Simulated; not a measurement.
# Density of states of YbO

```cif
data_structure
_symmetry_space_group_name_H-M 'P 1'
_symmetry_Int_Tables_number 1
_cell_length_a 3.7505
_cell_length_b 3.7505
_cell_length_c 5.8396
_cell_angle_alpha 90.000
_cell_angle_beta 90.000
_cell_angle_gamma 120.000
_cell_volume 71.14
loop_
_atom_site_label
_atom_site_type_symbol
_atom_site_fract_x
_atom_site_fract_y
_atom_site_fract_z
_atom_site_occupancy
Yb1 Yb 0.33333 0.66667 0.99430 1
Yb2 Yb 0.66667 0.33333 0.49430 1
O1 O 0.33333 0.66667 0.38170 1
O2 O 0.66667 0.33333 0.88170 1
```

The runs use the primitive cell with vectors (3.751, 0.000, 0.000), (-1.875, 3.248, 0.000), (0.000, 0.000, 5.840) Å, to which the k mesh refers.

The conventional cell has a = 3.751 Å, b = 3.751 Å, c = 5.840 Å, α = 90.00°, β = 90.00°, γ = 120.00°. Yb (atom 1) has 4 O at 2.26 Å as nearest neighbours. O (atom 3) is surrounded by 4 Yb at 2.26 Å.

The cell was built from the wurtzite type and relaxed in the same program, and has space group P6_3mc; it needn't be a known or the stable phase.

Semilocal functionals without a Hubbard term describe localised f shells poorly; where the shell is localised, the real material differs.

No spin–orbit coupling, which matters for the heavy atoms here.

Computed with an electronic-structure code, DFT, PBE, all-electron LAPW, scalar-relativistic.

Sampling and basis: a Γ-centred 11×11×6 k mesh, Fermi–Dirac smearing of 0.03 eV, basis error target 1 meV/atom, no spin polarisation.

States per eV and cell, averaged over 0.6 eV, from -5.8 to 6.0 eV, with energies (bin centres) from the valence-band top; empty bins are left out. The partial columns, the largest 4 alone, are projections on Löwdin-orthogonalised atomic shells (those that the program's projection atoms carry: the occupied ones and, for some elements, an empty d or f shell; other empty shells have no column), summed over atoms of an element. Weights on diffuse s and p shells depend on that basis and aren't pure angular character.

```csv
E (eV),total,Yb 4f,Yb 5d,O 2p,Yb 6s
-5.6,5.61,0.07,1.13,3.91,0.37
-5.0,6.83,0.11,1.06,5.43,0.10
-4.4,7.56,0.15,0.72,6.44,0.04
-1.4,0.11,0.03,0.00,0.00,0.05
-0.8,0.73,0.48,0.04,0.03,0.14
-0.2,45.83,44.87,0.58,0.22,0.11
0.4,0.27,0.15,0.01,0.01,0.06
1.0,1.53,0.22,0.84,0.17,0.19
1.6,4.15,0.30,2.57,0.60,0.33
2.2,1.65,0.07,1.14,0.20,0.11
2.8,1.81,0.04,1.37,0.20,0.07
3.4,3.34,0.05,2.56,0.38,0.11
4.0,2.43,0.02,1.99,0.19,0.09
4.6,1.91,0.01,1.44,0.11,0.16
5.2,2.20,0.01,1.50,0.09,0.32
5.8,1.95,0.01,1.43,0.10,0.19
```

(1) Which of the resolved shells contributes most in the top eV of the valence band?

(2) Where is the centre of the filled Yb 4f states between -14 eV and the top of the filled states?

Answers

(1) Yb 4f, with 98 % of all states there; Yb 5d follows with 1 %.

(2) -0.22 eV from the valence-band top.

Time and hardware: the run behind this (4 atoms in its input) took 6.4 min of wall time on one thread of Arm Neoverse V2. The command was `dft run input.yaml --threads 1 --pin off --max-ram 3072MiB --backend cpu --events-out ev --progress --plain --runs-dir out`. The host was shared, and the program was a development build.
